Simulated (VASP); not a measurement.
# C9N: single point with PBE

The system is C9N, a slab with vacuum.

```
C N
1.0
     7.39800    0.00000    0.00000
    -3.69900    6.40686    0.00000
     0.00000    0.00000   13.00000
C N
18 2
Cartesian
  0.0257 0.0666 0.8769
  1.2522 0.7867 0.9128
  -1.1976 2.2024 0.8899
  0.0205 2.9112 0.8873
  -2.4295 4.3273 0.9150
  -1.2030 5.0473 0.8755
  2.5063 0.0626 0.9130
  3.7281 0.7524 0.9604
  1.2393 2.1901 0.9573
  2.4470 2.9403 1.2600
  0.0255 4.3376 0.8902
  1.2582 5.0556 0.8883
  4.9620 0.0580 0.8893
  6.1949 0.7758 0.8923
  3.7738 2.1743 1.2697
  4.9828 2.9242 0.9627
  2.4921 4.3613 0.9600
  3.7144 5.0515 0.9150
  3.6335 2.2529 2.9759
  2.5911 2.8558 2.9887
```

The cell was built by a generator and needn't be a form met in nature.

```
Program             : VASP 6.6.1
Task                : single point
Functional          : PBE
Potentials or basis : VASP PAW PBE potentials, release 64 (C, N)
Cutoff              : 520 eV
k mesh              : 2 × 2 × 1
Occupations         : gaussian, width 0.02 eV
Spin                : no spin polarisation
```

```
Largest force          : 0.913 eV/Å
Band gap on the k mesh : 0.28 eV, direct
```

Forces on the atoms (eV/Å):
```
C    0.108 -0.065 -0.002
C   -0.098  0.070  0.012
C    0.001 -0.103  0.023
C   -0.011  0.103  0.024
C    0.088 -0.087  0.010
C   -0.109  0.066 -0.005
C    0.119 -0.029  0.011
C   -0.117 -0.065 -0.118
C    0.046 -0.122 -0.096
C   -0.186  0.103  0.088
C    0.105 -0.054 -0.013
C   -0.098 -0.048  0.023
C    0.092  0.055  0.026
C   -0.097  0.058 -0.008
C    0.108 -0.083  0.170
C   -0.016  0.144 -0.131
C    0.145  0.027 -0.112
C   -0.110  0.054  0.009
N    0.788 -0.453  0.077
N   -0.758  0.430  0.014
```

Levels at points of the mesh, in eV from the valence-band top:
```tsv
k point	band 38	band 39	band 40	band 41	band 42	band 43	band 44	band 45
(0.00, 0.00, 0.00)	-2.76	-1.68	-0.97	0.00	0.28	1.77	1.90	2.17
(0.50, 0.00, 0.00)	-2.45	-2.36	-2.24	-0.04	0.31	1.80	2.12	2.69
(0.00, 0.50, 0.00)	-2.45	-2.36	-2.24	-0.04	0.31	1.80	2.12	2.69
(0.50, 0.50, 0.00)	-2.47	-2.42	-2.27	-0.20	0.39	2.14	2.23	2.68
```

Wall time 10 min on 1 thread of Intel(R) Xeon(R) Platinum 8488C (Sapphire Rapids), with other jobs on the host, peak memory 0.62 GiB.

Caveat: the k mesh is coarse (spacing up to 0.49 Å⁻¹), so the values aren't converged; the standard files for N, O and F lose accuracy on very short bonds.
